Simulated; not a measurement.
input.yaml

```yaml
crystal:
  lattice:
    - [2.8539635678, 0.0, 0.0]
    - [-1.4269817839, 2.4716049512, 0.0]
    - [0.0, 0.0, 9.4401945915]
  atoms:
    - { symbol: Ag, position: [0.3333333333, 0.6666666667, 0.25] }
    - { symbol: Ag, position: [0.6666666667, 0.3333333333, 0.75] }
    - { symbol: Ag, position: [1.0, 0.0, 0.0] }
    - { symbol: Ag, position: [1.0, 0.0, 0.5] }
hamiltonian:
  xc: lda
  pseudopotentials:
    kind: paw
    paw:
      Ag: "pseudopotentials/Ag.paw"
basis:
  ecutwfc: 420
  fft_grid_basis: typed
kpoints:
  mp_grid: { grid: [14, 14, 4], shift: [0, 0, 0] }
magnetization:
  spin_polarized: false
scf:
  occupations: { method: fermi_dirac, width: 0.1 }
  lower_state_search: "off"
output:
  stress: true
```

Terminal output

```
Warning: the record states the generating functional pbe (its physics header spells it `PBE`), which answers neither for hamiltonian.xc's functional nor for the lda family's — results may be inconsistent (PPs are generated against a specific XC)
Engine: dft, x86_64-unknown-linux-gnu
Pseudopotentials: kind: paw
Pseudopotential: Ag, paw, valence charge 19, recommended cutoff 420 eV (normal) 
Functional definition: SPW92
  exchange = slater_x
  correlation = pw_c
Crystal: 4 atoms, lattice volume = 66.590 Å³
Basis set: ecut = 420 eV, 1303 PW (Γ)
Bands: 43, of which v1, the nominal top of the filled ones, is band 38 counted from 1 (37 counted from 0)
Symmetry: 24 space group operations
Space group: P63/mmc (ITA 194), of the structure as read, at distance tolerance 4.1e-5 Å
k-points: 72 of 784
Non-local potential: Ag, projectors of the file, l = 0: 3, l = 1: 2, l = 2: 2, l = 3: 1
PAW form: soft (Blöchl's): semilocal exchange-correlation on the pseudo side does not see the compensation charge
PAW frozen core: Ag, regenerated for the run's functional, and the local potential with it (the file was generated under x = pbe(κ = 0.804, μ = 0.2195149727645171), c = pbe(β = 0.06672455060314922))
PAW one-centre angular grid: Ag, 590 points (default); XC on 64 Gauss nodes
Initial density: superposition of atomic densities (neutral atoms: chi_scale 0, normalization atom), corrected by the library's trained network
Initial wavefunctions: pseudopotential atomic-orbital guess
Functional: x = slater, c = lda
SCF iter   1: F=—  HF=-29832.601951 eV  |F-HF|=—  |Δ(HF+E_count)|=         —  Δρ=1.40e-2  dr2=1.10e-1  ethr=1.77e-3  ⟨swp⟩=5.3  Hψ=9375  notcnv=0
SCF iter   2: F=—  HF=-29832.572198 eV  |F-HF|=—  |Δ(HF+E_count)|=   2.98e-2  Δρ=4.37e-3  dr2=7.67e-3  ethr=1.45e-4  ⟨swp⟩=2.2  Hψ=5398  notcnv=0
SCF iter   3: F=—  HF=-29832.569803 eV  |F-HF|=—  |Δ(HF+E_count)|=   2.40e-3  Δρ=1.70e-3  dr2=6.47e-4  ethr=1.01e-5  ⟨swp⟩=2.0  Hψ=4005  notcnv=0
SCF iter   4: F=—  HF=-29832.569650 eV  |F-HF|=—  |Δ(HF+E_count)|=   1.53e-4  Δρ=1.57e-4  dr2=9.37e-6  ethr=8.52e-7  ⟨swp⟩=2.9  Hψ=6328  notcnv=0
SCF iter   5: F=—  HF=-29832.569667 eV  |F-HF|=—  |Δ(HF+E_count)|=   1.66e-5  Δρ=3.32e-5  dr2=1.29e-6  ethr=1.23e-8  ⟨swp⟩=2.2  Hψ=5731  notcnv=0
SCF iter   6: F=—  HF=-29832.569667 eV  |F-HF|=—  |Δ(HF+E_count)|=   2.42e-7  Δρ=1.62e-5  dr2=2.32e-7  ethr=1.70e-9  ⟨swp⟩=2.2  Hψ=4569  notcnv=0
SCF iter   7: F=-29832.569667 eV  HF=-29832.569667 eV  |F-HF|=1.88e-8  |Δ(HF+E_count)|=   7.26e-8  Δρ=3.72e-6  dr2=2.25e-8  ethr=1.32e-10  ⟨swp⟩=4.0  Hψ=10294  notcnv=0
SCF 1 converged in 7 iterations: F = -29832.569667 eV  dr2 = 2.25e-8
SCF converged after 7 iterations
Free energy (F): -29832.569667 eV
Harris-Foulkes:  -29832.569667 eV  (|F-HF|=1.88e-8)
Internal energy: -29832.530746 eV  (E = F + TS)
E sigma→0 (E₀):  -29832.550206 eV
Entropy (-TS):   -0.038920 eV (-9.730 meV/atom)
Fermi energy:    17.442183 eV
--- Per-component energies (eV) ---
  E_band       = -924.176021
  E_kinetic    = 2110.818080
  E_local      = -8642.446840  (includes V_loc(G=0)·N_el)
  E_nonlocal   = 345.356160
  E_hartree    = 3926.806968
  E_xc         = -735.723392
  E_vxc        = -939.724637  (∫ρ·V_xc dr)
  E_paw        = -15080.569397  (= ΣΔE_a)
  E_vpaw       = -1651.785291  (= ΣTr[D̂ρ^β])
  E_aug_tail   = 0.001045  (compensation charges beyond the density's cutoff)
  E_ewald      = -11759.672600
  E_core_change = 2.899230  (= ΣΔE_core)
  E_smearing   = -0.038920  (= −TS)
  E_closure    = 0.000000  (closes the sum)
  Σ components = -29832.569667   (vs F -29832.569667, Δ=0.00e0)
--- Stress (GPa, compression-positive) ---
       -4.150621      -0.000000       0.000000
       -0.000000      -4.150621       0.000000
        0.000000       0.000000      -5.645405
  P = ⅓ Tr σ = -4.6489 GPa (-46.489 kbar)
```

Time and hardware: the run behind this (4 atoms in its input) took 2.1 s of wall time on 2 threads (processor not recorded). The program was a development build.
